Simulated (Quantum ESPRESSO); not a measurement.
# AlN (F-43m): modes at Γ and the response to a field

Which modes does AlN (F-43m) have at the zone centre?

Calculated with Quantum ESPRESSO 7.5; DFT PBE, scalar-relativistic, plane waves, PseudoDojo norm-conserving pseudopotentials.

### Step 1. The structure

It takes space group F-43m (No. 216, cubic). The conventional cell has a = 4.368 Å, b = 4.368 Å, c = 4.368 Å, α = 90.00°, β = 90.00°, γ = 90.00°. Nearest to Al lie 4 N at 1.89 Å. Nearest to N lie 4 Al at 1.89 Å. Farther neighbours and most contacts between anions are not listed.

### Step 2. A first look

Before anything dear is run, a loose run with smearing shows whether this is a metal and how far the cell is from rest.

Input file probe.in:

```
&control
   calculation = 'scf'
   prefix = 'x'
   outdir = './tmp'
   pseudo_dir = './pseudo'
   tprnfor = .true.
   tstress = .true.
   verbosity = 'high'
/
&system
   ibrav = 0
   nat = 2
   ntyp = 2
   ecutwfc = 92.0
   occupations = 'smearing'
   smearing = 'gaussian'
   degauss = 0.01
/
&electrons
   conv_thr = 1.0d-07
   mixing_beta = 0.7
   electron_maxstep = 100
/
ATOMIC_SPECIES
 Al     26.9815  Al.upf
 N      14.0070  N.upf
CELL_PARAMETERS angstrom
    -2.183993560    0.000000000    2.183993560
     0.000000000    2.183993560    2.183993560
    -2.183993560    2.183993560    0.000000000
ATOMIC_POSITIONS crystal
 Al     0.000000000   0.000000000   0.000000000
 N      0.750000000   0.750000000   0.750000000
K_POINTS automatic
 8 8 8 0 0 0
```

Command:

```bash
OMP_NUM_THREADS=1 mpirun -n 4 pw.x -nk 4 -in probe.in > probe.out
```

The log of the run:

```text
[banners, grids, parts of the stress and lines that vanish by symmetry left out]
Program PWSCF v.7.5
     Message from routine setup:
     using ibrav=0 with symmetry is DISCOURAGED, use correct ibrav instead
[...]
kinetic-energy cutoff     =      92.0000  Ry
     charge density cutoff     =     368.0000  Ry
     scf convergence threshold =      1.0E-07
[...]
Exchange-correlation= PBE
                           (   1   4   3   4   0   0   0)
[...]
24 Sym. Ops. (no inversion) found
[...]
(     0          1          0      )
                  (     0          0          1      )
[...]
(  0.0000000  1.0000000  0.0000000 )
                  ( -0.0000000 -0.0000000  1.0000000 )
[...]
(     1          0         -1      )
                  (     0          0         -1      )
[...]
(  0.0000000  1.0000000  0.0000000 )
[...]
(    -1          0          1      )
                  (    -1          0          0      )
[...]
( -0.0000000 -0.0000000  1.0000000 )
                  (  0.0000000 -1.0000000 -0.0000000 )
[...]
number of k points=    29  Gaussian smearing, width (Ry)=  0.0100
[...]
End of self-consistent calculation
[...]
the Fermi energy is     9.4075 ev
!    total energy              =     -25.58524788 Ry
[...]
convergence has been achieved in   9 iterations
[...]
atom    1 type  1   force =     0.00000000    0.00000000    0.00000000
     atom    2 type  2   force =     0.00000000    0.00000000    0.00000000
[...]
Total force =     0.000000     Total SCF correction =     0.000000
[...]
total   stress  (Ry/bohr**3)                   (kbar)     P=       45.09
[...]
XML data file, charge density, pseudopotentials, collected wavefunctions

   JOB DONE.
```

Run time: 2.7 s. Hardware: 4 MPI ranks of Arm Neoverse V2, shared host; 10 s of CPU time.

Read from the output:

| Item | Value |
| --- | --- |
| volume per atom | 10.42 Å³ |
| pressure | 4.509 GPa |
| gap on the k-mesh | 3.325 eV |

A gap of 3.3 eV opens on this mesh, so the crystal is taken as an insulator; the start stands at 4.5 GPa.

### Step 3. Relaxing the cell and atoms

The relaxation runs at a cutoff a fifth above that of the response, since stress converges more slowly with the basis than frequencies do. Forces and stress are brought to rest with tight thresholds.

Input file relax.in:

```
&control
   calculation = 'vc-relax'
   prefix = 'x'
   outdir = './tmp'
   pseudo_dir = './pseudo'
   tprnfor = .true.
   tstress = .true.
   forc_conv_thr = 2.0d-05
   etot_conv_thr = 1.0d-07
   nstep = 40
/
&system
   ibrav = 0
   nat = 2
   ntyp = 2
   ecutwfc = 110
   occupations = 'fixed'
   nbnd = 6
/
&electrons
   conv_thr = 1.0d-11
   mixing_beta = 0.7
   electron_maxstep = 100
/
&ions
/
&cell
   press_conv_thr = 0.2
/
ATOMIC_SPECIES
 Al     26.9815  Al.upf
 N      14.0070  N.upf
CELL_PARAMETERS angstrom
    -2.183993560    0.000000000    2.183993560
     0.000000000    2.183993560    2.183993560
    -2.183993560    2.183993560    0.000000000
ATOMIC_POSITIONS crystal
 Al     0.000000000   0.000000000   0.000000000
 N      0.750000000   0.750000000   0.750000000
K_POINTS automatic
 10 10 10 0 0 0
```

Command:

```bash
OMP_NUM_THREADS=1 mpirun -n 4 pw.x -nk 4 -in relax.in > relax.out
```

The log of the run:

```text
[banners, grids, parts of the stress and lines that vanish by symmetry left out]
[banner, memory and clock lines left out]
Program PWSCF v.7.5

[...]
kinetic-energy cutoff     =     110.0000  Ry
     charge density cutoff     =     440.0000  Ry
     scf convergence threshold =      1.0E-11
[...]
energy convergence thresh.=      1.0E-07
     force convergence thresh. =      2.0E-05
     press convergence thresh. =      2.0E-01
     Exchange-correlation= PBE
                           (   1   4   3   4   0   0   0)
[...]
24 Sym. Ops. (no inversion) found
[...]
number of k points=    47
[...]
End of self-consistent calculation
[...]
highest occupied, lowest unoccupied level (ev):     6.9567   10.2812
!    total energy              =     -25.58530883 Ry
[...]
convergence has been achieved in  13 iterations
[...]
atom    1 type  1   force =    -0.00000000    0.00000000   -0.00000000
     atom    2 type  2   force =     0.00000000   -0.00000000    0.00000000
     Total force =     0.000000     Total SCF correction =     0.000000
[...]
total   stress  (Ry/bohr**3)                   (kbar)     P=       44.64
[...]
number of bfgs steps    =   0
[...]
CELL_PARAMETERS (angstrom)
[...]
ATOMIC_POSITIONS (crystal)
Al              -0.0000000000        0.0000000000        0.0000000000
N                0.7500000000        0.7500000000        0.7500000000
[...]
New effective cutoffs (rho, wfc):  431.48  108.35
[...]
End of self-consistent calculation
[...]
highest occupied, lowest unoccupied level (ev):     6.7234   10.0356
!    total energy              =     -25.58577756 Ry
[...]
convergence has been achieved in   8 iterations
[...]
atom    1 type  1   force =     0.00000000   -0.00000000    0.00000000
     atom    2 type  2   force =     0.00000000    0.00000000    0.00000000
     Total force =     0.000000     Total SCF correction =     0.000000
[...]
total   stress  (Ry/bohr**3)                   (kbar)     P=       -1.02
[...]
number of bfgs steps    =   1
[...]
CELL_PARAMETERS (angstrom)
[...]
ATOMIC_POSITIONS (crystal)
Al               0.0000000000        0.0000000000       -0.0000000000
N                0.7500000000        0.7500000000        0.7500000000
[...]
New effective cutoffs (rho, wfc):  431.62  108.39
[...]
End of self-consistent calculation
[...]
highest occupied, lowest unoccupied level (ev):     6.7287   10.0411
!    total energy              =     -25.58577782 Ry
[...]
convergence has been achieved in   8 iterations
[...]
atom    1 type  1   force =    -0.00000000    0.00000000   -0.00000000
     atom    2 type  2   force =     0.00000000    0.00000000    0.00000000
     Total force =     0.000000     Total SCF correction =     0.000000
[...]
total   stress  (Ry/bohr**3)                   (kbar)     P=       -0.04
[...]
number of bfgs steps    =   2
[...]
small trust_radius: resetting bfgs history
[...]
CELL_PARAMETERS (angstrom)
[...]
ATOMIC_POSITIONS (crystal)
Al               0.0000000000        0.0000000000       -0.0000000000
N                0.7500000000        0.7500000000        0.7500000000
[...]
New effective cutoffs (rho, wfc):  431.63  108.39
[...]
End of self-consistent calculation
[...]
highest occupied, lowest unoccupied level (ev):     6.7289   10.0413
!    total energy              =     -25.58577782 Ry
[...]
convergence has been achieved in   6 iterations
[...]
atom    1 type  1   force =    -0.00000000   -0.00000000   -0.00000000
     atom    2 type  2   force =    -0.00000000   -0.00000000   -0.00000000
     Total force =     0.000000     Total SCF correction =     0.000000
[...]
total   stress  (Ry/bohr**3)                   (kbar)     P=       -0.00
[...]
bfgs converged in   4 scf cycles and   3 bfgs steps
[...]
End of BFGS Geometry Optimization
     Final enthalpy           =     -25.5857778248 Ry
     File ./tmp/x.bfgs deleted, as requested
[...]
CELL_PARAMETERS (angstrom)
[...]
ATOMIC_POSITIONS (crystal)
Al               0.0000000000        0.0000000000       -0.0000000000
N                0.7500000000        0.7500000000        0.7500000000
[...]
Final scf calculation at the relaxed structure.
[...]
kinetic-energy cutoff     =     110.0000  Ry
     charge density cutoff     =     440.0000  Ry
     scf convergence threshold =      1.0E-13
[...]
press convergence thresh. =      2.0E-01
     Exchange-correlation= PBE
                           (   1   4   3   4   0   0   0)
[...]
24 Sym. Ops. (no inversion) found
[...]
number of k points=    47
[...]
c_bands:  1 eigenvalues not converged
[...]
End of self-consistent calculation
[...]
highest occupied, lowest unoccupied level (ev):     6.7289   10.0413
!    total energy              =     -25.58578205 Ry
[...]
convergence has been achieved in  17 iterations
[...]
atom    1 type  1   force =     0.00000000    0.00000000    0.00000000
     atom    2 type  2   force =     0.00000000    0.00000000    0.00000000
     Total force =     0.000000     Total SCF correction =     0.000000
[...]
total   stress  (Ry/bohr**3)                   (kbar)     P=        0.01
[...]
XML data file, charge density, pseudopotentials, collected wavefunctions
```

Run time: 19 s. Hardware: 4 MPI ranks; 74 s of CPU time.

The steps of the relaxation:

```
step  energy less that of the first step (eV)  largest force (eV/Å)  pressure (GPa)  volume (Å³)
   1                                   0.0000                0.0000            4.46        20.83
   2                                  -0.0064                0.0000           -0.10        21.31
   3                                  -0.0064                0.0000            0.00        21.30
   4                                  -0.0064                0.0000            0.00        21.30
   5                                  -0.0064                0.0000            0.00        21.30
```

| conventional cell, symmetrised | before | after | change |
| --- | --- | --- | --- |
| a (Å) | 4.368 | 4.400 | +0.7 % |
| b (Å) | 4.368 | 4.400 | +0.7 % |
| c (Å) | 4.368 | 4.400 | +0.7 % |
| volume (Å³/atom) | 10.42 | 10.65 | +2.2 % |

Final coordinates:

```xyz
2
Lattice="-2.2002 0.0000 2.2002 0.0000 2.2002 2.2002 -2.2002 2.2002 0.0000" Properties=species:S:1:pos:R:3 pbc="T T T"
Al    0.0000    0.0000    0.0000
N    -3.3003    3.3003    3.3003
```

The last row of the table of steps is pw.x's closing run on a basis chosen anew for the final cell, so its energy can jump.

Numbers from this step:

| Quantity | Value |
| --- | --- |
| volume per atom | 10.65 Å³ |
| pressure | 0.001 GPa |
| gap on the k-mesh | 3.312 eV |

The volume changes by +2.2 % from the cell with which this run began.

### Step 4. Self-consistent run for the response

The response is built on this ground state, so it is converged far tighter than an energy would need. With a gap, occupations are fixed, which also allows the response to an electric field.

Input file scf.in:

```
&control
   calculation = 'scf'
   prefix = 'x'
   outdir = './tmp'
   pseudo_dir = './pseudo'
   tprnfor = .true.
   tstress = .true.
/
&system
   ibrav = 0
   nat = 2
   ntyp = 2
   ecutwfc = 92.0
   occupations = 'fixed'
   nbnd = 6
/
&electrons
   conv_thr = 1.0d-12
   mixing_beta = 0.7
   electron_maxstep = 100
/
ATOMIC_SPECIES
 Al     26.9815  Al.upf
 N      14.0070  N.upf
CELL_PARAMETERS angstrom
    -2.200170982    0.000000000    2.200170982
     0.000000000    2.200170982    2.200170982
    -2.200170982    2.200170982    0.000000000
ATOMIC_POSITIONS crystal
 Al     0.000000000   0.000000000   0.000000000
 N      0.750000000   0.750000000   0.750000000
K_POINTS automatic
 12 12 12 0 0 0
```

Command:

```bash
OMP_NUM_THREADS=1 mpirun -n 4 pw.x -nk 4 -in scf.in > scf.out
```

The log of the run:

```text
[banners, grids, parts of the stress and lines that vanish by symmetry left out]
[banner, memory and clock lines left out]
Program PWSCF v.7.5

[...]
kinetic-energy cutoff     =      92.0000  Ry
     charge density cutoff     =     368.0000  Ry
     scf convergence threshold =      1.0E-12
[...]
Exchange-correlation= PBE
                           (   1   4   3   4   0   0   0)
[...]
24 Sym. Ops. (no inversion) found
[...]
number of k points=    72
[...]
End of self-consistent calculation
[...]
highest occupied, lowest unoccupied level (ev):     6.7289   10.0413
!    total energy              =     -25.58573115 Ry
[...]
convergence has been achieved in  16 iterations
[...]
atom    1 type  1   force =     0.00000000   -0.00000000   -0.00000000
     atom    2 type  2   force =    -0.00000000    0.00000000    0.00000000
     Total force =     0.000000     Total SCF correction =     0.000000
[...]
total   stress  (Ry/bohr**3)                   (kbar)     P=        0.18
[...]
XML data file, charge density, pseudopotentials, collected wavefunctions
```

Run time: 6.4 s. Hardware: 4 MPI ranks.

This step gave:

- pressure: 0.018 GPa

The cell stands at 0.018 GPa, close enough for phonons.

[end of part 1 of 5]

[Host names and launcher messages were left out of these logs when they were recorded.]

[Logs are printed without paths, hosts, clocks, repeated set-up lines and the standing remarks that a program may print on its own settings, such as how far it seeks lower states.]

[Hosts, paths, dates, database ids (printed as entryN), source tags and the programs' standing remarks are cut or masked in the printed files.]
